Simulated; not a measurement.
Level of theory: DFT PBE, scalar-relativistic, plane waves, PAW, and for the lanthanide a 4f-in-core norm-conserving potential. Several structures of ErAg from a search were relaxed, and the powder pattern of one of them was computed from 10° to 70° in 2θ (λ = 1.5406 Å).

Cu Kα1 powder pattern (kinematic, no thermal factors).
```
2θ (°)  relative intensity
 21.53                   5
 27.13                  10
 27.67                  18
 29.25                  40
 31.71                 100
 34.90                  43
 38.65                  61
 42.86                  13
 43.87                  24
 47.44                   4
 47.94                  55
 52.34                   4
 53.12                   4
 55.95                   1
 56.26                   3
 57.15                   6
 57.53                   3
 58.63                  17
 60.65                   9
 63.00                   4
 63.20                  14
 66.24                   3
 66.99                  39
 68.75                  10
 69.74                   1
```

Task: Which structure gives it?
A.

```cif
data_structure
_symmetry_space_group_name_H-M 'P6_3/mmc'
_symmetry_Int_Tables_number 194
_cell_length_a 3.7921
_cell_length_b 3.7921
_cell_length_c 16.4976
_cell_angle_alpha 90.000
_cell_angle_beta 90.000
_cell_angle_gamma 120.000
_cell_volume 205.45
loop_
_atom_site_label
_atom_site_type_symbol
_atom_site_symmetry_multiplicity
_atom_site_Wyckoff_symbol
_atom_site_fract_x
_atom_site_fract_y
_atom_site_fract_z
_atom_site_occupancy
Er1 Er 4 f 0.33333 0.66667 0.87451 1
Ag1 Ag 2 c 0.33333 0.66667 0.25000 1
Ag2 Ag 2 a 0.00000 0.00000 0.50000 1
```

B.

```cif
data_structure
_symmetry_space_group_name_H-M 'P-6m2'
_symmetry_Int_Tables_number 187
_cell_length_a 3.8400
_cell_length_b 3.8400
_cell_length_c 4.0235
_cell_angle_alpha 90.000
_cell_angle_beta 90.000
_cell_angle_gamma 120.000
_cell_volume 51.38
loop_
_atom_site_label
_atom_site_type_symbol
_atom_site_symmetry_multiplicity
_atom_site_Wyckoff_symbol
_atom_site_fract_x
_atom_site_fract_y
_atom_site_fract_z
_atom_site_occupancy
Er1 Er 1 e 0.66667 0.33333 0.00000 1
Ag1 Ag 1 b 0.00000 0.00000 0.50000 1
```

C.

```cif
data_structure
_symmetry_space_group_name_H-M 'Pm-3m'
_symmetry_Int_Tables_number 221
_cell_length_a 3.5929
_cell_length_b 3.5929
_cell_length_c 3.5929
_cell_angle_alpha 90.000
_cell_angle_beta 90.000
_cell_angle_gamma 90.000
_cell_volume 46.38
loop_
_atom_site_label
_atom_site_type_symbol
_atom_site_symmetry_multiplicity
_atom_site_Wyckoff_symbol
_atom_site_fract_x
_atom_site_fract_y
_atom_site_fract_z
_atom_site_occupancy
Er1 Er 1 b 0.50000 0.50000 0.50000 1
Ag1 Ag 1 a 0.00000 0.00000 0.00000 1
```

Result: A. Its strongest line, at 2θ = 31.71°, has d = λ/(2 sin θ) = 2.819 Å and is the (1 0 3) reflection of the conventional P6_3/mmc cell with a = 3.792 Å, c = 16.498 Å. The others have their strongest lines at 35.0° (P-6m2); 35.3° (Pm-3m). In energy it lies 243 meV/atom above the lowest of those shown.

These are computed cells and needn't be stable.

The lanthanide is trivalent by construction, without f bands, f moments or other valences.

Time and hardware: 3 of the runs behind this (PBE cell relaxation; inputs of 2 to 8 atoms) took 37 s to 4.9 min of wall time each, on one thread of Arm Neoverse V2. Launch command: `dft run input.yaml --threads 1 --pin off --max-ram 2816MiB --backend cpu --events-out ev --progress --plain --runs-dir out`. The hosts were shared, so the times are rough. The program was a development build.
